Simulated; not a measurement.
What a trial cell of Sb3Pt relaxes into

Computed with DFT PBE, scalar-relativistic, plane waves, PAW. Cutoff 420 eV, Γ-centred k mesh, Gaussian smearing, no spin polarisation in the final step.

The start puts Sb3Pt on the Na3As structure type (P6_3/mmc, No. 194), with Pt in place of As, Sb in place of Na, at a guessed volume.

```xyz
8
Lattice="5.3267 0.0000 0.0000 -2.6634 4.6131 0.0000 0.0000 0.0000 9.3059" Properties=species:S:1:pos:R:3 pbc="T T T"
Sb    0.0000    0.0000    2.3265
Sb    0.0000    0.0000    6.9795
Sb    0.0000    3.0754    5.4282
Sb    2.6634    1.5377    0.7752
Sb    0.0000    3.0754    8.5308
Sb    2.6634    1.5377    3.8778
Pt    0.0000    3.0754    2.3265
Pt    2.6634    1.5377    6.9795
```

Cell and atoms relax at zero pressure; the relaxation can't lower the symmetry of the start. After a coarse first stage the cell is made exact in the group found at 0.06 Å.

Formation energies are uncorrected and refer to the elements' standard structures at the same level.

Problem. Which crystal results?

Solution. It keeps P6_3/mmc (No. 194). The result has the Na3As structure. Conventional cell: a = 5.050 Å, c = 9.152 Å. Around Sb on Wyckoff site b (2 atoms of the primitive cell) lie 3 Pt at 2.92 Å and 6 Sb at 3.42 Å; around Sb on Wyckoff site f (4 atoms of the primitive cell) lie 1 Pt at 2.78 Å, 3 Sb at 3.08 Å, 3 Pt at 3.42 Å and 4 Sb at 3.42–3.59 Å; around Pt lie 5 Sb at 2.78–2.92 Å and 6 Sb at 3.42 Å.

```xyz
8
Lattice="5.0498 0.0000 0.0000 -2.5249 4.3733 0.0000 0.0000 0.0000 9.1517" Properties=species:S:1:pos:R:3 pbc="T T T"
Sb    0.0000    0.0000    2.2879
Sb    0.0000    0.0000    6.8638
Sb    0.0000    2.9155    5.0712
Sb    2.5249    1.4578    0.4954
Sb    0.0000    2.9155    8.6563
Sb    2.5249    1.4578    4.0804
Pt    0.0000    2.9155    2.2879
Pt    2.5249    1.4578    6.8638
```

Problem. What are its volume, energy, density and gap?

Solution. The volume per atom is 25.26 Å³, the density is 9.21 g/cm³ and the energy over the elements is 0.19 eV/atom. The gap on the 12×12×4 mesh is 0 eV (a metal).

The final run used a 12×12×4 mesh on its 8-atom cell and 0.10 eV smearing. The k mesh leaves about 4 meV/atom of noise in metals. Spin–orbit coupling is left out. A structure relaxed within its symmetry needn't be a true minimum.

Cost: 3 runs of about 7.4 core-minutes in all, on Arm Neoverse V2 (shared hosts).